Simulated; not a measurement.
Level of theory: DFT PBE, scalar-relativistic, plane waves, PAW. All cells share a 420 eV cutoff and Γ-centred k meshes spaced at most about 0.3 Å⁻¹ (about 0.25 or finer for metals, 2π included). No spin polarisation.

Each guess is relaxed in cell and atoms at zero pressure, on a coarse mesh first where it starts far from rest and then on a converged one. The steps can't lower the symmetry of the start, but it can rise. Energies are static (0 K, no zero-point motion).

Two unrelaxed guesses for Zn3GeO:

A.

```
Zn Ge O
1.0
     3.76370    0.00000    0.00000
     0.00000    3.76370    0.00000
     0.00000    0.00000    4.84318
Zn Ge O
3 1 1
Direct
  0.00000 0.50000 0.51472
  0.50000 0.50000 0.11585
  0.50000 0.00000 0.51472
  0.50000 0.50000 0.70450
  0.00000 0.00000 0.99211
```

B.

```
Zn Ge O
1.0
     3.49996    0.00000    0.00000
     0.00000    3.49996    0.00000
     0.00000    0.00000    5.86262
Zn Ge O
3 1 1
Direct
  0.00000 0.00000 0.82545
  0.00000 0.00000 0.17455
  0.50000 0.50000 0.00000
  0.00000 0.00000 0.50000
  0.50000 0.50000 0.50000
```

Question: Where do they end, and which end is lower?

Answer: B ends lower, by 101 meV/atom. A: P4mm at 13.7 Å³/atom → P4mm at 18.5 Å³/atom; B: P4/mmm at 14.4 Å³/atom → P4/mmm at 15.4 Å³/atom. Counting Ge or Zn atoms around O (for each partner element, those within 1.25 times its shortest distance or 1.15 times the sum of covalent radii, where it is the nearest in units of that sum or under 1.3), the end of A and the end of B both have O 4. End of A. Conventional cell: a = 3.811 Å, c = 6.374 Å. Zn on a site of symmetry 2mm is surrounded by 2 O at 2.14 Å, 2 Ge at 2.60 Å, 4 Zn at 2.70 Å and 2 Zn at 2.86 Å; around Ge lie 5 Zn at 2.47–2.60 Å; around O lie 4 Zn at 2.14 Å and 4 Zn at 2.94 Å; 1 more site not described. End of B. Conventional cell: a = 3.034 Å, c = 8.374 Å. Around Zn on a site of symmetry 4mm lie 1 Ge at 2.54 Å, 4 Zn at 2.70 Å, 4 Zn at 3.03 Å, 1 Zn at 3.29 Å and 4 O at 3.33 Å; Ge has 4 O at 2.15 Å and 2 Zn at 2.54 Å; around O lie 4 Ge at 2.15 Å, 4 O at 3.03 Å and 8 Zn at 3.33 Å; 1 more site not described.

Ends held by symmetry can be saddle points.
